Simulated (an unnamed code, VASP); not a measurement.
**PtS2: VASP beside the unnamed code**

```
Pt S
1.0
     3.54123    0.00000    0.00000
    -1.77062    3.06680    0.00000
     0.00000    0.00000   32.00000
Pt S
1 2
Direct
  0.00000 0.00000 0.50000
  0.33333 0.66667 0.53881
  0.66667 0.33333 0.46119
```

The cell was built by a generator and needn't be a form met in nature.

Alike in both runs: functional PBE; dispersion D3(BJ); k mesh 9 × 9 × 1; occupations gaussian, width 0.02 eV; no spin polarisation.

The unnamed code relaxed the structure, and its values are those at the end. VASP's run is a single point on that final structure, the one shown.

```csv
,VASP,unnamed code
version,VASP 6.6.1,unnamed code
potentials or method,"VASP PAW PBE potentials, release 64 (Pt, S)","scalar-relativistic, plane waves, PAW"
plane-wave cutoff (eV),520,420
valence electrons in the cell,22,30
```

```csv
,VASP,unnamed code,unnamed code less VASP
gap on the k mesh at the Fermi level (eV),1.84,1.84,-0.002
least direct gap on the mesh (eV),1.92,1.92,-0.003
rms of the force components (eV/Å),0.019,0.000,-0.0185
```

The two sets of potentials don't hold the same shells in valence.

Caveats: spin-orbit coupling is left out, which moves the levels of the heavy elements. A hybrid or GW would open this gap; PBE tends to underestimate it.
